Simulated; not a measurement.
MoW4: start and end of a relaxation

The guess for MoW4 was proposed by analogy with related compounds (I4/mmm, No. 139). Its size is a guess.

start:

Space group I4/mmm (No. 139). a = 3.180 Å, b = 3.180 Å, c = 15.900 Å, α = 90.00°, β = 90.00°, γ = 90.00°
```json
{"atom": "Mo", "site": "2a", "symmetry": "4/mmm", "x": "0.0000", "y": "0.0000", "z": "0.0000"}
{"atom": "W", "site": "4e", "symmetry": "4mm", "x": "0.0000", "y": "0.0000", "z": "0.2000"}
{"atom": "W", "site": "4e", "symmetry": "4mm", "x": "0.0000", "y": "0.0000", "z": "0.4000"}
```

The calculation used an electronic-structure code, DFT PBE, scalar-relativistic, plane waves, PAW. Cutoff 420 eV, Gaussian smearing, Γ-centred meshes. Cell and atoms relax first on a coarse mesh, the cell is then made exact in the group found at 0.06 to 0.08 Å, and last on a converged mesh; the steps can't lower the symmetry of their start. No spin polarisation.

end:

Space group I4/mmm (No. 139). a = 3.178 Å, b = 3.178 Å, c = 15.908 Å, α = 90.00°, β = 90.00°, γ = 90.00°
```
atom  site  symmetry       x       y       z
  Mo    2a     4/mmm  0.0000  0.0000  0.0000
   W    4e       4mm  0.0000  0.0000  0.1998
   W    4e       4mm  0.0000  0.0000  0.4004
```

The symmetry stays I4/mmm (No. 139). The volume per atom stays near 16.1 Å³. The shortest distance goes from 2.75 Å (Mo–W and W–W) to 2.75 Å (Mo–W).

```yaml
Volume_per_atom: 16.06 Å³
Density: 17.19 g/cm³
Energy_over_the_elements: 0.00 eV/atom
Gap_on_the_14×14×14_mesh_of_the_5-atom_cell: 0 eV (a metal)
```

Energies over the elements count from the elements' standard structures at the same level, with no fitted energy shifts. The formation energy is too near zero to say whether this cell lies below the elements.

The last run used Gaussian smearing of 0.10 eV. The k mesh leaves some 4 meV/atom of noise in the energy of each metallic cell. These runs have no spin–orbit coupling, which can matter for W. A structure relaxed within its symmetry needn't be a true minimum.

Wall-clock times with 5 atoms in the input, where recorded: PBE single point, 41 s; PBE cell relaxation (2 runs), 31 s to 3 min each. They ran on one thread of AMD EPYC 7R43 (Zen 3). Launch command: `dft run input.yaml --threads 1 --pin off --max-ram 2560MiB --backend cpu --events-out ev --progress --plain --runs-dir out`. Each time covers all that its run computed. The hosts were shared, and the program was a development build.
